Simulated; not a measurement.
**GdCo5, 6 atoms: a single-point run on CPU cores**

Aim: a converged self-consistent solution for GdCo5 in a cell of 6 atoms, and what it costs in time.

Method: DFT, PBE, PAW hard, scalar-relativistic, in a development build.

### 1 The system as given

It takes space group P6/mmm (No. 191, hexagonal). The conventional cell has a = 4.990 Å, b = 4.990 Å, c = 3.980 Å, α = 90.00°, β = 90.00°, γ = 120.00°. Around Gd (site symmetry 6/mmm) lie 18 Co at 2.88 to 3.19 Å. Co (site symmetry -6m2) has 6 Co at 2.46 Å as nearest neighbours. Around Co (site symmetry mmm) lie 8 Co at 2.46 to 2.50 Å.

As a file:

```
Gd Co
1.0
     4.99000    0.00000    0.00000
    -2.49500    4.32147    0.00000
     0.00000    0.00000    3.98000
Gd Co
1 5
Direct
  0.00000 0.00000 0.00000
  0.33333 0.66667 0.00000
  0.66667 0.33333 0.00000
  0.50000 0.00000 0.50000
  0.00000 0.50000 0.50000
  0.50000 0.50000 0.50000
```

### 2 The run

input.yaml

```yaml
crystal:
  lattice: [[4.99,0,0],[-2.495,4.3214668,0],[0,0,3.98]]
  atoms:
    - { symbol: Gd, position: [0, 0, 0], spin: -7 }
    - { symbol: Co, position: [0.333333333, 0.666666667, 0], spin: 1.5 }
    - { symbol: Co, position: [0.666666667, 0.333333333, 0], spin: 1.5 }
    - { symbol: Co, position: [0.5, 0, 0.5], spin: 1.5 }
    - { symbol: Co, position: [0, 0.5, 0.5], spin: 1.5 }
    - { symbol: Co, position: [0.5, 0.5, 0.5], spin: 1.5 }
kpoints: { mp_grid: { grid: [4, 4, 5] } }
hamiltonian: { xc: pbe, pseudopotentials: { kind: paw, source: dft } }
magnetization: { spin_polarized: true }
scf: { occupations: { method: fermi_dirac } }
```

On the command line:

```sh
dft run input.yaml --threads 11 --backend cpu --progress --events-out ev
```

Output is read from the event file ev (JSON lines; wall_s counts from the launch). Shown abridged and rounded, without the events on hardware, phases and memory, routine notices, empty fields, tables of k points and occupations, and bookkeeping fields. The stream was stored slimmed: long arrays are kept only as their count, sum of squares and largest size, and of events that repeat many times not all were kept.

ev (excerpt; [...] marks lines left out):

```text
{"event":"step_started","wall_s":0.068,"data":{"kind":"scf"}}
{"event":"scf_started","wall_s":0.203,"data":{"index":0,"role":"production"}}
[...]
{"event":"finished","wall_s":38.719,"data":{"n_iterations":17,"converged":true,"free_energy_ev":-34973.089503,"memory":{"peak_rss_gib":1.818909}}}
{"event":"step_finished","wall_s":38.750,"data":{"kind":"scf"}}
```

Wall time 39 s (11 threads of Arm Neoverse V2 (Grace), shared host); peak memory 1.8 GiB. 

### 3 Read from the stream

Residual in the first SCF:

pass, log10 dr2 and a bar:
```
        1        0.5 ##############################
        2        0.0 ############################
        3       -1.0 #########################
        5       -0.9 #########################
        6       -1.4 #######################
        7       -2.4 ####################
        8       -3.1 #################
       10       -3.8 ###############
       11       -4.2 #############
       12       -4.9 ###########
       13       -5.8 ########
       15       -7.0 ###
       16       -8.0 
       17       -7.3 ##
```

The clock, by part of the run:

```csv
stage,seconds,share (%)
start-up,0.2,1
first SCF,36,92
all after it,2.9,7
```

### 4 What came out

| quantity | value |
| --- | --- |
| time per pass of the first SCF | 2.1 s |
| free energy | -34973.0895 eV (-5828.8483 eV/atom) |
| electrons solved for | 103 |
| SCF passes in all | 17 |
| total and absolute magnetisation | 0.14, 15.93 μB |
| site moments | Gd -7.13, Co +1.58 to +1.62 μB |
| wall time | 39 s (11 threads of Arm Neoverse V2 (Grace), shared host) |

What this shows: Of the time up to the last event, 92 % went to the first SCF. 
